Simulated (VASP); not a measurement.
# CsH (F-43m) in VASP: a series of runs, part 2 of 2

VASP 6.6.1. The steps go on from the part before.

## 3. Electric field gradients, PBE (volume scaled by 1.02, PAW files)

File INCAR:

```
SYSTEM = CsH
PREC     = Accurate       ! precision mode
ENCUT    = 520            ! plane-wave cutoff, eV
EDIFF    = 1E-8           ! SCF threshold, eV
ISMEAR   = -1             ! smearing method
SIGMA    = 0.05           ! smearing width, eV
LREAL    = .False.        ! projectors in reciprocal space
LASPH    = .True.         ! aspherical terms in the spheres
NELM     = 100            ! most SCF steps
ALGO     = Fast           ! electronic algorithm
ISIF     = 2              ! what is computed and relaxed
LWAVE    = .False.        ! write WAVECAR
LCHARG   = .False.        ! write CHGCAR
GGA      = PE             ! functional
LEFG     = .True.       
NBANDS   = 12             ! bands
```

File KPOINTS:

```
regular mesh
0
Gamma
  11 11 11
  0 0 0
```

File POSCAR:

```
CsH
1.0
    0.0000000000      3.5229588113      3.5229588113
    3.5229588113      0.0000000000      3.5229588113
    3.5229588113      3.5229588113      0.0000000000
Cs H
1 1
Direct
    0.0000000000      0.0000000000      0.0000000000
    0.2500000000      0.2500000000      0.2500000000
```

Potentials or basis: VASP PAW PBE potentials, release 64 (Cs_sv, H).

Launch:

```
$ cat potpaw_PBE.64/Cs_sv/POTCAR potpaw_PBE.64/H/POTCAR > POTCAR
$ mpirun -np 1 vasp_std > vasp.out
```

OUTCAR:

```text
SYSTEM = CsH
   PREC = Accurate
   ENCUT = 520
   EDIFF = 1E-8
   ISMEAR = -1
   LREAL = .False.
   LASPH = .True.
   NELM = 100
   ISIF = 2
   GGA = PE

 ion  position               nearest neighbor table
   1  0.000  0.000  0.000-
   2  0.250  0.250  0.250-

  LATTYP: Found a face centered cubic cell.
 ALAT       =     7.0459176226

  Lattice vectors:

 A1 = (   0.0000000000,   3.5229588113,   3.5229588113)
 A2 = (   3.5229588113,   0.0000000000,   3.5229588113)
 A3 = (   3.5229588113,   3.5229588113,   0.0000000000)

Analysis of symmetry for initial positions (statically):
=====================================================================
 Subroutine PRICEL returns:
 Original cell was already a primitive cell.

 Routine SETGRP: Setting up the symmetry group for a
 face centered cubic supercell.

 Subroutine GETGRP returns: Found 24 space group operations
 (whereof 24 operations were pure point group operations)
 out of a pool of 48 trial point group operations.

The static configuration has the point symmetry T_d .

Analysis of symmetry for dynamics (positions and initial velocities):
=====================================================================
 Subroutine PRICEL returns:
 Original cell was already a primitive cell.

 Routine SETGRP: Setting up the symmetry group for a
 face centered cubic supercell.

 Subroutine GETGRP returns: Found 24 space group operations
 (whereof 24 operations were pure point group operations)
 out of a pool of 48 trial point group operations.

The dynamic configuration has the point symmetry T_d .

 Subroutine INISYM returns: Found 24 space group operations
 (whereof 24 operations are pure point group operations),
 and found     1 'primitive' translations

----------------------------------------------------------------------------------------

                                     Primitive cell

  volume of cell :      87.4486

  direct lattice vectors                    reciprocal lattice vectors
     0.000000000  3.522958811  3.522958811    -0.141926155  0.141926155  0.141926155
     3.522958811  0.000000000  3.522958811     0.141926155 -0.141926155  0.141926155
     3.522958811  3.522958811  0.000000000     0.141926155  0.141926155 -0.141926155

  length of vectors
     4.982216131  4.982216131  4.982216131     0.245823312  0.245823312  0.245823312

  position of ions in fractional coordinates (direct lattice)
     0.000000000  0.000000000  0.000000000
     0.250000000  0.250000000  0.250000000

  ion indices of the primitive-cell ions
   primitive index   ion index
                 1           1
                 2           2

----------------------------------------------------------------------------------------

 KPOINTS: regular mesh

Automatic generation of k-mesh.
 Grid dimensions read from file:
 generate k-points for:   11   11   11

 Generating k-lattice:
[... 79 lines left out ...]
   IALGO  =     68    algorithm
   IMIX   =      4    mixing-type and parameters
     AMIX     =   0.40;   BMIX     =  1.00
     AMIX_MAG =   1.60;   BMIX_MAG =  1.00
  volume/ion in A,a.u.               =      43.72       295.07
  Fermi-wavevector in a.u.,A,eV,Ry     =   0.794616  1.501606  8.590915  0.631414
  Thomas-Fermi vector in A             =   1.900783
   LORBIT       =      0    0 simple, 1 ext, 2 COOP (PROOUT), +10 PAW based schemes
   GGA     = PE    functional components
   LHFCALC =     F    Hartree Fock is set to
   AEXX    =    0.0000 exact exchange contribution
   IVDW    =     0    specifies the selected vdW correction
   LEPSILON=     F    determine dielectric tensor
   LRPA    =     F    only Hartree local field effects (RPA)
 non-spin polarized calculation
 RMM-DIIS sequential band-by-band and
  energy-cutoff  :      520.00
  volume of cell :       87.45
 maximum number of plane-waves:      2397
 NGX is ok and might be reduce to    40
   NGX = 19   NGY = 19   NGZ = 19

 number of electron      10.0000000 magnetization

 number of electron       9.9999999 magnetization

 Free energy of the ion-electron system (eV)
  ---------------------------------------------------
  ext. energy  EPLUGINS =         0.00000000
  ---------------------------------------------------
  free energy    TOTEN  =        -4.44377300 eV

  energy without entropy =       -4.44377300  energy(sigma->0) =       -4.44377300

 E-fermi :   0.0576     XC(G=0):  -5.9766

 val. band max:       -1.0714470786   @ k =  -0.2727   0.4545   0.1818
 cond. band min:       1.8255945168   @ k =   0.4545   0.4545   0.0000
 fundamental gap:      2.8970415954
 Fermi energy:         0.0575775757

 k-point     1 :       0.0000    0.0000    0.0000
  band No.  band energies     occupation
      1     -22.2161      2.00000
      2      -8.8987      2.00000
      3      -8.8987      2.00000
      4      -8.8987      2.00000
      5      -2.0947      2.00000
      6       3.1080      0.00000
      7       3.9938      0.00000
      8       3.9938      0.00000
      9       3.9938      0.00000
     10       5.5095      0.00000
     11       5.5095      0.00000
     12       8.8616      0.00000
[... 331 lines left out ...]
 k-point    24 :      -0.1818    0.1818    0.0000
  band No.  band energies     occupation
      1     -22.2008      2.00000
      2      -9.1066      2.00000
      3      -8.9797      2.00000
      4      -8.9210      2.00000
      5      -1.5232      2.00000
      6       2.2296      0.00000
      7       3.7862      0.00000
      8       4.5181      0.00000
      9       4.7389      0.00000
     10       5.7899      0.00000
     11       6.2699      0.00000
     12       8.2016      0.00000

 [... further k-points ...]

------------------------ aborting loop because EDIFF is reached ----------------------------------------

  FORCE on cell =-STRESS in cart. coord.  units (eV):
  Direction    XX          YY          ZZ          XY          YZ          ZX
  --------------------------------------------------------------------------------------
  -------------------------------------------------------------------------------------
  Total       -0.0698272     -0.0698272     -0.0698272      0.0000000      0.0000000      0.0000000
  in kB       -1.2793300     -1.2793300     -1.2793300      0.0000000      0.0000000      0.0000000
  external PRESSURE =      -1.2793300 kB  Pullay stress =       0.0000000 kB

 VOLUME and BASIS-vectors are now :
 -----------------------------------------------------------------------------
  energy-cutoff  :      520.00
  volume of cell :       87.45
      direct lattice vectors                 reciprocal lattice vectors
     0.000000000  3.522958811  3.522958811    -0.141926155  0.141926155  0.141926155
     3.522958811  0.000000000  3.522958811     0.141926155 -0.141926155  0.141926155
     3.522958811  3.522958811  0.000000000     0.141926155  0.141926155 -0.141926155

 POSITION                                       TOTAL-FORCE (eV/Angst)
 -----------------------------------------------------------------------------------
      0.00000      0.00000      0.00000        -0.000000     -0.000000     -0.000000
      1.76148      1.76148      1.76148         0.000000      0.000000      0.000000
 -----------------------------------------------------------------------------------
    total drift:                                0.000000      0.000000      0.000000

  FREE ENERGIE OF THE ION-ELECTRON SYSTEM (eV)
  ---------------------------------------------------
  free  energy   TOTEN  =        -4.4437730010 eV

  energy  without entropy=       -4.4437730010  energy(sigma->0) =       -4.44377300

 Electric field gradients (V/A^2)
---------------------------------------------------------------------
 ion       V_xx      V_yy      V_zz      V_xy      V_xz      V_yz
---------------------------------------------------------------------
   1       0.000     0.000     0.000    -0.000    -0.000    -0.000
   2      -0.000    -0.000     0.000     0.001     0.001     0.001
---------------------------------------------------------------------

 Electric field gradients after diagonalization (V/A^2)
 (convention: |V_zz| > |V_xx| > |V_yy|)
----------------------------------------------------------------------
 ion       V_xx      V_yy      V_zz     asymmetry (V_yy - V_xx)/ V_zz
----------------------------------------------------------------------
   1       0.000     0.000    -0.000       0.000
   2      -0.001    -0.001     0.002       0.000
----------------------------------------------------------------------

           NMR quadrupolar parameters

 Cq : quadrupolar parameter    Cq=e*Q*V_zz/h
 eta: asymmetry parameters     (V_yy - V_xx)/ V_zz
 Q  : nuclear electric quadrupole moment in mb (millibarn)
----------------------------------------------------------------------
 ion       Cq(MHz)       eta       Q (mb)
----------------------------------------------------------------------
   1      -0.000       0.000       1.000
   2       0.000       0.000       1.000
----------------------------------------------------------------------
```

It took 41 s on 1 thread of Intel Xeon 6975P-C (Granite Rapids), shared host; peak memory 0.27 GiB.

Results:

```
Free energy            : -4.4438 eV
Pressure               : -0.1 GPa
Band gap on the k mesh : 2.90 eV, indirect (least direct gap 2.93 eV)
```

Levels at points of the mesh, in eV from the valence-band top:
```csv
k point,band 3,band 4,band 5,band 6,band 7,band 8
"(0.00, 0.00, 0.00)",-7.83,-7.83,-1.02,4.18,5.07,5.07
```

Electric field gradients, principal values (V/Å²):
```tsv
atom	Vxx	Vyy	Vzz
1 Cs	0.000	0.000	0.000
2 H	-0.001	-0.001	0.002
```

Caveat: spin-orbit coupling is left out, which moves the levels of the heavy elements; an odd mesh through Γ misses points on the zone boundary, where band edges often lie.
